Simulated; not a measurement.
The calculation used an electronic-structure code, DFT PBE, scalar-relativistic, plane waves, PAW. All cells share a 420 eV cutoff and Γ-centred k meshes spaced about 0.3 Å⁻¹ or finer (0.25 for metals, 2π included). No spin polarisation.

These are static total energies at zero pressure.

Two relaxed structures of Hf3F2:

1. Space group I4/mmm (No. 139), tetragonal, a = 3.319 Å, c = 15.071 Å. Hf on a site of symmetry 4mm has 4 F at 2.35 Å and 8 Hf at 3.16–3.32 Å; around Hf on a site of symmetry 4/mmm lie 12 Hf at 3.16–3.32 Å; F has 4 Hf at 2.35 Å and 4 F at 2.35 Å.

2. Space group P-3m1 (No. 164), trigonal, a = 3.209 Å, c = 10.495 Å. Hf on a site of symmetry 3m has 3 F at 2.29 Å and 9 Hf at 3.08–3.21 Å; around Hf on a site of symmetry -3m lie 12 Hf at 3.08–3.21 Å; F is surrounded by 3 Hf at 2.29 Å.

Problem. Which is lower in energy, and by how much?

Solution. Cell 2 is lower, by 124 meV/atom. Cell 1 has space group I4/mmm (No. 139), 16.6 Å³/atom and no gap on its mesh; cell 2 has space group P-3m1 (No. 164), 18.7 Å³/atom and no gap. Counting F atoms around Hf (those within 1.25 times the shortest such distance or 1.15 times the sum of covalent radii; the shortest distance is added where it is long for a bond; a slash parts the counts of unlike sites), cell 1 has Hf 4/8 from 4.1 Å and cell 2 has Hf 3/6 from 4.2 Å. Both come from trial cells of a structure search.

No dispersion correction is applied, so the spacing and binding between layers, chains or molecules are poorly described (P-3m1), and this can change margins and order among such cells. Spin–orbit coupling, which can matter for Hf, is left out. With atoms moved at random, cell 2 came back. Cell 1 had no clear such test and can be a saddle point.

The trigonal cell is favoured by 124 meV/atom although it is less dense and its fluorine binds three Hf atoms rather than four. The likely reason is crowding among the anions. In the tetragonal cell the fluorines share a square net with F–F contacts of only 2.35 Å, as short as the Hf–F bonds and far too long for an F–F bond, so closed-shell and electrostatic repulsion should be strong. The trigonal cell relieves this by placing fluorine on the outer faces of separate metal slabs, with shorter Hf–F bonds of 2.29 Å.

Both structures keep a metal-rich core whose inner Hf has only metal neighbours at bonding distance. With too little fluorine to oxidise Hf fully, electrons remain in Hf 5d-derived states, consistent with metal–metal bonding and the absence of a gap. The smaller volume of the tetragonal cell suggests that compression would narrow the energy difference. The ordering of these two cells doesn't show that Hf3F2 resists disproportionation into Hf metal and HfF4.

Wall-clock times, where recorded: PBE cell relaxation (2 runs, 5 atoms), 8.9 to 11 min each on one thread; PBE phonon run, 30 min on 3 threads. They ran on Intel Xeon at 2.5 GHz (Skylake/Cascade Lake). Launch command of the longest: `dft run input.yaml --threads 3 --pin off --max-ram 7680MiB --backend cpu --events-out ev --progress --plain --runs-dir out`. The times give a sense of scale, and aren't a controlled comparison. The hosts were shared, so the times are rough. The program was a development build.
